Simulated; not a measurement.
Computed with an electronic-structure code (plane waves, PAW, 420 eV cutoff): PBE, scalar-relativistic, no spin polarisation, 8×8×8 k-mesh, Gaussian smearing of 0.05 eV. The datasets are the program's generated set soft_2.

The calculation on XZn3, where X is one element, gave:

```yaml
Space_group: Pm-3m (No. 221)
Conventional_cell: a = 4.281 Å, b = 4.281 Å, c = 4.281 Å, α = 90.00°, β = 90.00°, γ = 90.00°
Volume: 19.62 Å³/atom
Band_gap: zero (metallic)
Density_of_states_at_the_Fermi_level: 0.80 states/(eV·atom)
Bader_charges: X 1.21; Zn -0.40 e
f_electrons_orthogonalised_atomic_orbitals: X 13.75
Formation_energy_from_the_elements_0_K_uncorrected: -0.14 eV/atom
Bulk_modulus_Birch–Murnaghan: 48 GPa
Pressure_derivative_B0′: 5.1
```

Sites: X on 1a, Zn on 3c.

Which element is X?
A. Hf
B. Er
C. Yb
D. Lu

C. X is Yb, so the compound is YbZn3.

This is a trial structure made by placing the elements on a prototype's sites, so it needn't be the stable form.

Without a U the 4f levels of Yb lie too near the Fermi level, so their share of the states there, and what hangs on it, is overstated. Spin–orbit coupling, which matters for such heavy elements, is left out. Spin polarisation wasn't allowed in this run, so with an open shell this may not be the ground state.

Time and hardware: 8 of the runs behind this (PBE single point; inputs of 4 atoms) took 2.9 to 22 s of wall time each (median 3.4 s), on 2 threads of Arm Neoverse V2. Launch command: `dft run input.yaml --threads 2 --pin off --max-ram 2662MiB --backend cpu --events-out ev --progress --plain --runs-dir out`. The hosts were shared with other jobs. The program was a development build.
